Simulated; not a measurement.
Method: DFT PBE, scalar-relativistic, plane waves, PAW. All cells share a 420 eV cutoff and Γ-centred k meshes spaced at most about 0.3 Å⁻¹ (about 0.25 or finer for metals, 2π included). No spin polarisation.

These are static total energies at zero pressure.

Two relaxed structures of La2OF2:

1.

```
CELL_PARAMETERS angstrom
3.64753 0.00000 0.00000
-1.82377 3.15886 0.00000
0.00000 0.00000 17.11981
ATOMIC_POSITIONS crystal
La 0.00000 0.00000 0.65895
La 0.00000 0.00000 0.34105
La 0.00000 0.00000 0.15895
La 0.00000 0.00000 0.84105
O 0.66667 0.33333 0.75000
O 0.33333 0.66667 0.25000
F 0.66667 0.33333 0.08146
F 0.33333 0.66667 0.91854
F 0.33333 0.66667 0.58146
F 0.66667 0.33333 0.41854
```

2.

```
CELL_PARAMETERS angstrom
3.76893 0.00000 0.00000
-1.88446 3.26399 0.00000
0.00000 0.00000 6.91926
ATOMIC_POSITIONS crystal
La 0.66667 0.33333 0.69984
La 0.33333 0.66667 0.30016
O 0.00000 0.00000 0.50000
F 0.66667 0.33333 0.11441
F 0.33333 0.66667 0.88559
```

Task: Which form is favoured at zero pressure, and by what margin per atom?

Result: Cell 2 is lower, by 225 meV/atom. Cell 1 has space group P6_3/mmc (No. 194), 19.7 Å³/atom and no gap on its mesh; cell 2 has space group P-3m1 (No. 164), 17.0 Å³/atom and no gap. Counting F or O atoms around La (for each partner element, those within 1.25 times its shortest distance or 1.15 times the sum of covalent radii, where it is the nearest in units of that sum or under 1.3; a plus sign parts groups by distance over the sum of covalent radii), cell 1 has La 6 and cell 2 has La 6+1. Both come from invented guesses.

Cells relaxed within their symmetry can be saddle points.
